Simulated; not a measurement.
A plane-wave DFT run (scalar-relativistic PAW potentials unless the input names others): input and command.

```yaml
crystal:
  lattice:
    - [5.5309341159, 0.0, 0.0]
    - [0.0, 5.5309341159, 0.0]
    - [0.0, 0.0, 5.5309341159]
  atoms:
    - { symbol: Ag, position: [0.0, 0.5, 0.5], spin: 0.14 }
    - { symbol: Ag, position: [0.0, 0.5, 0.0], spin: 0.14 }
    - { symbol: Ag, position: [0.5, 0.0, 0.5], spin: 0.14 }
    - { symbol: Ag, position: [0.0, 0.0, 0.5], spin: 0.14 }
    - { symbol: Ag, position: [0.5, 0.0, 0.0], spin: 0.14 }
    - { symbol: Ag, position: [0.5, 0.5, 0.0], spin: 0.14 }
    - { symbol: O, position: [0.25, 0.25, 0.25], spin: 0.36 }
    - { symbol: O, position: [0.25, 0.75, 0.75], spin: 0.36 }
    - { symbol: O, position: [0.75, 0.75, 0.25], spin: 0.36 }
    - { symbol: O, position: [0.75, 0.25, 0.75], spin: 0.36 }
basis:
  ecutwfc: 420
kpoints:
  mp_grid: { grid: [8, 8, 8] }
hamiltonian:
  xc: pbe
scf:
  occupations: { method: gaussian, width: 0.1 }
  max_iter: 75
output:
  forces: true
  eigenvalues: true
  stress: true
magnetization:
  spin_polarized: true
relax:
  adjacent_minimum: "off"
  f_tol: 0.01
  max_steps: 80
  cell: { stress_tol: 0.05 }
  max_displacement: 2.0
```

```bash
dft run input.yaml --threads 1 --pin off --max-ram 2560MiB --backend cpu --events-out ev --progress --plain --runs-dir out
```

Abridged log:
```
The last accepted step is kept in <dir> (removed where the run ends without a failure and the disk answers)
Pseudopotentials: kind: paw
Pseudopotential: Ag, paw, valence charge 19, recommended cutoff 420 eV (normal)
Pseudopotential: O, paw, valence charge 6, recommended cutoff 420 eV (normal)
Functional definition: PBE
Crystal: 10 atoms, lattice volume = 169.198 Å³
Basis set: ecut = 420 eV, 3287 PW (Γ), exchange–correlation on 80×80×80 points (8 copies of the dense FFT grid, shifted against one another)
Bands: 85, of which v1, the nominal top of the filled ones, is band 69 counted from 1 (68 counted from 0)
Symmetry: 48 space group operations
Space group: Pn-3m (ITA 224), of the structure as read, at distance tolerance 5.5e-5 Å
Magnetic group: BNS 224.110 (UNI 1612), of the structure as read, at distance tolerance 5.5e-5 Å
k-points: 35 of 512
Initial density: superposition of atomic densities (chi_scale 0.1, normalization cell, long waves kept (reshape's long-wave potential 0.01 eV rms))
Starting moments: Σ|m| = 2.28 μB on 10 of 10 sites
Initial wavefunctions: pseudopotential atomic-orbital guess
Functional: x = pbe(κ = 0.804, μ = 0.21951497), c = pbe(β = 0.06672455)
SCF iter   1: F=—  HF=-47802.239698 eV  |F-HF|=—  |Δ(HF+E_count)|=         —  Δρ=4.69e-2 (↑4.20e-2 ↓4.69e-2) dr2=1.19e1  dr2_m=2.48e-2  M=1.771 μB ∫|m|=1.943 μB  β_m=0.30  ethr=3.10e-3  ⟨swp⟩=5.3  Hψ=18505  notcnv=0  defer=168
spin=Collinear: Kerker preconditioning applied to the charge; magnetization (m = ρ↑ − ρ↓) channel mixes plain (no charge-response kernel on spin).
SCF iter   2: F=—  HF=-47800.187738 eV  |F-HF|=—  |Δ(HF+E_count)|=    2.05e0  Δρ=1.66e-2 (↑1.30e-2 ↓1.66e-2) dr2=9.61e-1  dr2_m=1.22e-2  M=1.918 μB ∫|m|=2.097 μB  β_m=0.30  ethr=3.10e-3  ⟨swp⟩=2.0  Hψ=9179  notcnv=0  defer=623
SCF iter   3: F=—  HF=-47800.123473 eV  |F-HF|=—  |Δ(HF+E_count)|=   6.43e-2  Δρ=8.00e-3 (↑5.59e-3 ↓8.00e-3) dr2=1.07e-1  dr2_m=1.10e-2  M=1.955 μB ∫|m|=2.151 μB  β_m=0.30  ethr=6.96e-4  ⟨swp⟩=2.1  Hψ=7695  notcnv=0  defer=611
SCF iter   4: F=—  HF=-47800.195815 eV  |F-HF|=—  |Δ(HF+E_count)|=   7.23e-2  Δρ=3.15e-3 (↑2.18e-3 ↓3.15e-3) dr2=2.31e-2  dr2_m=5.97e-3  M=1.959 μB ∫|m|=2.170 μB  β_m=0.30  ethr=7.79e-5  ⟨swp⟩=2.1  Hψ=8442  notcnv=0  defer=611
SCF iter   5: F=—  HF=-47800.197755 eV  |F-HF|=—  |Δ(HF+E_count)|=   1.94e-3  Δρ=2.60e-3 (↑2.60e-3 ↓1.78e-3) dr2=1.11e-2  dr2_m=4.16e-3  M=1.969 μB ∫|m|=2.191 μB  β_m=0.30  ethr=1.67e-5  ⟨swp⟩=2.0  Hψ=7173  notcnv=0  defer=611
SCF iter   6: F=—  HF=-47800.202628 eV  |F-HF|=—  |Δ(HF+E_count)|=   4.87e-3  Δρ=1.82e-3 (↑1.82e-3 ↓1.18e-3) dr2=4.28e-3  dr2_m=2.71e-3  M=1.974 μB ∫|m|=2.206 μB  β_m=1.00  ethr=8.07e-6  ⟨swp⟩=2.4  Hψ=8323  notcnv=0  defer=611
SCF iter   7: F=—  HF=-47800.206846 eV  |F-HF|=—  |Δ(HF+E_count)|=   4.22e-3  Δρ=6.71e-4 (↑4.80e-4 ↓6.71e-4) dr2=6.50e-4  dr2_m=3.61e-4  M=1.986 μB ∫|m|=2.242 μB  β_m=1.00  ethr=3.10e-6  ⟨swp⟩=2.0  Hψ=8468  notcnv=0  defer=611
SCF iter   8: F=—  HF=-47800.207515 eV  |F-HF|=—  |Δ(HF+E_count)|=   6.69e-4  Δρ=3.99e-4 (↑2.88e-4 ↓3.99e-4) dr2=3.29e-4  dr2_m=6.96e-5  M=1.995 μB ∫|m|=2.260 μB  β_m=0.30  ethr=4.71e-7  ⟨swp⟩=2.0  Hψ=8470  notcnv=0  defer=611
   ...
SCF iter   4: F=—  HF=-47800.210055 eV  |F-HF|=—  |Δ(HF+E_count)|=   2.42e-7  Δρ=1.65e-6 (↑1.61e-6 ↓1.65e-6) dr2=4.54e-8  dr2_m=9.65e-11  M=2.014 μB ∫|m|=2.298 μB  β_m=0.84  ethr=8.99e-11  ⟨swp⟩=2.0  Hψ=8602  notcnv=0
SCF iter   5: F=—  HF=-47800.210055 eV  |F-HF|=—  |Δ(HF+E_count)|=   5.09e-8  Δρ=1.07e-6 (↑1.00e-6 ↓1.07e-6) dr2=1.06e-8  dr2_m=3.74e-11  M=2.014 μB ∫|m|=2.298 μB  β_m=0.84  ethr=3.29e-11  ⟨swp⟩=2.0  Hψ=8207  notcnv=0
SCF iter   6: F=—  HF=-47800.210055 eV  |F-HF|=—  |Δ(HF+E_count)|=   1.12e-8  Δρ=3.02e-7 (↑2.30e-7 ↓3.02e-7) dr2=2.16e-10  dr2_m=5.56e-11  M=2.014 μB ∫|m|=2.298 μB  β_m=0.92  ethr=7.66e-12  ⟨swp⟩=2.0  Hψ=8903  notcnv=0
SCF iter   7: F=-47800.210055 eV  HF=-47800.210055 eV  |F-HF|=7.28e-12  |Δ(HF+E_count)|=   8.16e-8  Δρ=8.71e-8 (↑5.70e-8 ↓8.71e-8) dr2=8.70e-12  dr2_m=5.74e-12  M=2.014 μB ∫|m|=2.298 μB  ethr=1.00e-12  ⟨swp⟩=4.1  Hψ=17747  notcnv=0
SCF 3 converged in 7 iterations: F = -47800.210055 eV  dr2 = 8.70e-12
SCF converged after 7 iterations
Magnetization: 2.0135 μB (70.0068 up, 67.9932 down)
Absolute magnetization: 2.2989 μB (∫|ρ↑−ρ↓|, with the PAW one-centre terms)
Spin contamination: 0.0149 ħ² per cell (⟨S²⟩ above its minimum at these occupations)
Per-site moments (μB) at R_I (Å): [(0.13148240, 0.98965752), (0.13148240, 0.98965752), (0.13148240, 0.98965752), (0.13148240, 0.98965752), (0.13148240, 0.98965752), (0.13148240, 0.98965752), (0.33205370, 0.98965752), (0.33205370, 0.98965752), (0.33205370, 0.98965752), (0.33205370, 0.98965752)]
Free energy (F): -47800.210055 eV
Harris-Foulkes:  -47800.210055 eV  (|F-HF|=7.28e-12)
Internal energy: -47800.182738 eV  (E = F + TS)
E sigma→0 (E₀):  -47800.196396 eV
Entropy (-TS):   -0.027316 eV (-2.732 meV/atom)
Fermi energy:    9.532718 eV
--- Forces (eV/Å), atoms counted from 1 ---
  atom   1  Ag     0.00000000     0.00000000     0.00000000
  atom   2  Ag     0.00000000     0.00000000     0.00000000
  atom   3  Ag     0.00000000     0.00000000     0.00000000
  atom   4  Ag     0.00000000     0.00000000     0.00000000
  atom   5  Ag     0.00000000     0.00000000     0.00000000
  atom   6  Ag     0.00000000     0.00000000     0.00000000
  atom   7  O      0.00000000     0.00000000     0.00000000
  atom   8  O      0.00000000     0.00000000     0.00000000
  atom   9  O      0.00000000     0.00000000     0.00000000
  atom  10  O      0.00000000     0.00000000     0.00000000
--- Stress (GPa, compression-positive) ---
       -0.022309       0.000000       0.000000
        0.000000      -0.022309       0.000000
        0.000000       0.000000      -0.022309
  P = ⅓ Tr σ = -0.0223 GPa (-0.223 kbar)
--- Relaxed structure (2 steps of the walk, 2 accepted, 1 SCFs on fresh bases) ---
  F+E_penalty+E_count = -47800.21005456 eV   max|allowed force component| = 1.746e-17 eV/Å   (the final SCF, on the basis selected at the relaxed cell)
  cell:  # Å, volume = 170.0909 Å³
    - [5.54064524, 0.0, 0.0]
    - [0.0, 5.54064524, 0.0]
    - [0.0, 0.0, 5.54064524]
  atoms:
    - { symbol: Ag, position: [0.0, 0.5, 0.5] }
    - { symbol: Ag, position: [0.0, 0.5, 0.0] }
    - { symbol: Ag, position: [0.5, 0.0, 0.5] }
    - { symbol: Ag, position: [0.0, 0.0, 0.5] }
    - { symbol: Ag, position: [0.5, 0.0, 0.0] }
    - { symbol: Ag, position: [0.5, 0.5, 0.0] }
    - { symbol: O, position: [0.25, 0.25, 0.25] }
    - { symbol: O, position: [0.25, 0.75, 0.75] }
    - { symbol: O, position: [0.75, 0.75, 0.25] }
    - { symbol: O, position: [0.75, 0.25, 0.75] }
```

One setting here is unusual or wrong in general: relaxation steps far too long (relax.max_displacement: not typed → 2.0). For this cell it did little harm to the result: the run converged in 29 SCF iterations over all its steps (reference: 29) with an energy at zero smearing within 0.01 meV/atom of the reference's, a relaxed volume of 17.01 Å³/atom, pressure -0.02 GPa, largest force 0.000 eV/Å, no gap on the mesh. A reference run from the same start on usual settings converged, and the end of its own relaxation has a relaxed volume of 17.01 Å³/atom, pressure -0.02 GPa, largest force 0.000 eV/Å, no gap on the mesh.

The run took 110 s on 1 thread of Intel(R) Xeon(R) 6975P-C (Granite Rapids), on a shared host, peak memory 0.92 GiB.